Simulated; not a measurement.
# RaS (rocksalt): equation of state and elastic constants

One table from this session's results is given with a row withheld; the runs are named, their logs left out.

Method: DFT r²SCAN, scalar-relativistic, plane waves, PAW.

1 further run of the same task is left out (it didn't finish).

## The system as given

The structure is cubic, space group Fm-3m (No. 225). The conventional cell has a = 6.622 Å, b = 6.622 Å, c = 6.622 Å, α = 90.00°, β = 90.00°, γ = 90.00°. Around Ra (site symmetry m-3m) lie 6 S at 3.31 Å. S (site symmetry m-3m) is surrounded by 6 Ra at 3.31 Å.

As a file:

```
Ra S
1.0
     0.00000    3.31117    3.31117
     3.31117    0.00000    3.31117
     3.31117    3.31117    0.00000
Ra S
1 1
Direct
  0.50000 0.50000 0.50000
  0.00000 0.00000 0.00000
```

An earlier run at r²SCAN left this cell at 36.303 Å³/atom and 0.00 GPa (6×6×6 mesh).

Volume factors to run: 0.980, 1.020, 0.960, 1.040, 1.070.

The first run:

Input file input.yaml:

```yaml
crystal:
  lattice:
    - [0.0, 3.2889471828, 3.2889471828]
    - [3.2889471828, 0.0, 3.2889471828]
    - [3.2889471828, 3.2889471828, 0.0]
  atoms:
    - { symbol: Ra, position: [0.5, 0.5, 0.5] }
    - { symbol: S, position: [0.0, 0.0, 0.0] }
basis:
  ecutwfc: 600
  ecutrho_ratio: 5
kpoints:
  mp_grid: { grid: [6, 6, 6] }
hamiltonian:
  xc: r2scan
scf:
  occupations: { method: gaussian, width: 0.05 }
output:
  forces: true
  stress: true
  eigenvalues: true
```

On the command line:

```bash
$ dft run input.yaml --threads 2 --pin off --max-ram 3072MiB --backend cpu --events-out ev --progress --plain --runs-dir out
```

Among the steps run: Scaling the volume by 0.980; At 1.020 of the relaxed volume; At 0.960 of the relaxed volume; Scaling the volume by 1.040; Volume × 1.070.

One of the session's tables, all rows but one given; the rest of the session is left out.

| volume (Å³/atom) | energy (meV/atom) | pressure (GPa) | gap (eV) |
| --- | --- | --- | --- |
| 34.851 | 7.99 | 1.83 | 2.69 |
| 35.577 | 1.92 | 0.86 | 2.74 |
| 36.303 | 0.00 | 0.00 | 2.78 |
| 37.029 | ? | ? | ? |
| 37.755 | 6.90 | -1.47 | 2.83 |
| 38.844 | 20.04 | -2.38 | 2.86 |

**Question.** Estimate the row for volume (Å³/atom) = 37.029.

Worked estimate for «energy (meV/atom)». A straight line through the neighbours (36.303, 0.00) and (37.755, 6.90) gives 0.00 + (6.90 − 0.00) × (37.029 − 36.303) / (37.755 − 36.303) = 3.45; a parabola fitted to 4 rows on both sides gives 1.86.

The run gave: energy (meV/atom): 1.78; pressure (GPa): -0.77; gap (eV): 2.81. In «energy (meV/atom)» the line misses by +1.67 and the parabola by +0.08.

volume (Å³/atom), energy (meV/atom) and a bar:
```
    34.85        8.0 ############
    35.58        1.9 ###
    36.30        0.0 
    37.03        1.8 ###
    37.76        6.9 ##########
    38.84       20.0 ##############################
```

Limits of these values: Spin–orbit coupling is left out, though the cell holds Ra; in elements this heavy it can shift levels and gaps by tenths of an eV.

Wall-clock times with 2 atoms in the input, where recorded: r2SCAN single point (6 runs), 2.7 to 14 s each; r2SCAN elastic-constant run, 23 s. They ran on 2 threads of AMD EPYC 7R43 (Zen 3). The times give a sense of scale, and aren't a controlled comparison. The hosts were shared, so the times are rough. The program was a development build.
